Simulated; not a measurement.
Level of theory: DFT PBE, scalar-relativistic, plane waves, PAW. All cells share a 420 eV cutoff and Γ-centred k meshes spaced about 0.3 Å⁻¹ or finer (0.25 for metals, 2π included). No spin polarisation in the final relaxations.

Formation energies are uncorrected and refer to the elements' standard structures at the same level.

A relaxed structure of BaS has 31.27 Å³/atom, −1.994 eV/atom against the elements, a gap of 2.09 eV on its mesh:

```xyz
4
Lattice="2.0871 -6.1963 0.0000 2.0871 6.1963 0.0000 0.0000 0.0000 4.8363" Properties=species:S:1:pos:R:3 pbc="T T T"
Ba    2.0871   -1.5308    1.2091
Ba    2.0871    1.5308    3.6272
S     2.0871   -4.6477    1.2091
S     2.0871    4.6477    3.6272
```

Problem. Te takes the place of S on the same sites, and the cell is relaxed. What changes?

Solution. BaTe has a = 4.556 Å, b = 13.354 Å, c = 5.418 Å: 41.21 Å³/atom, −1.709 eV/atom against the elements, a gap of 1.36 eV on its mesh. The volume per atom changes by +31.8 % and the formation energy by +0.285 eV/atom (from unrounded values). The gap narrows by 0.73 eV. Covalent radii: S 1.05 Å, Te 1.38 Å; electronegativities 2.58 and 2.10. The cell follows the size of the atom. Ba has 5 Te at 3.47–3.54 Å and 2 Te at 3.93 Å; Te has 5 Ba at 3.47–3.54 Å and 2 Ba at 3.93 Å.

```cif
data_structure
_symmetry_space_group_name_H-M 'P 1'
_symmetry_Int_Tables_number 1
_cell_length_a 7.0552
_cell_length_b 7.0552
_cell_length_c 5.4184
_cell_angle_alpha 90.000
_cell_angle_beta 90.000
_cell_angle_gamma 142.321
_cell_volume 164.85
loop_
_atom_site_label
_atom_site_type_symbol
_atom_site_fract_x
_atom_site_fract_y
_atom_site_fract_z
_atom_site_occupancy
Ba1 Ba 0.87951 0.12049 0.25000 1
Ba2 Ba 0.12049 0.87951 0.75000 1
Te1 Te 0.61957 0.38043 0.25000 1
Te2 Te 0.38043 0.61957 0.75000 1
```

The two cells were relaxed from separate starts that ended on the same group and sites; neither need be the stable form of its compound. These runs have no spin–orbit coupling, which can matter for Te. Kohn–Sham gaps at this level usually fall short of measured ones. The missing spin–orbit coupling can work the other way here. The reference forms of S and Te are held partly by dispersion forces, which this level lacks. Cells relaxed within their symmetry can be saddle points.

Cost: 4 of the runs behind this (PBE cell relaxation; inputs of 4 atoms) took 9.6 s to 2.3 min of wall time each, on one thread of Intel Xeon 6975P-C (Granite Rapids) or Intel Xeon Platinum 8259CL (Skylake/Cascade Lake). Launch command: `dft run input.yaml --threads 1 --pin off --max-ram 2560MiB --backend cpu --events-out ev --progress --plain --runs-dir out`. The hosts were shared, and the program was a development build.
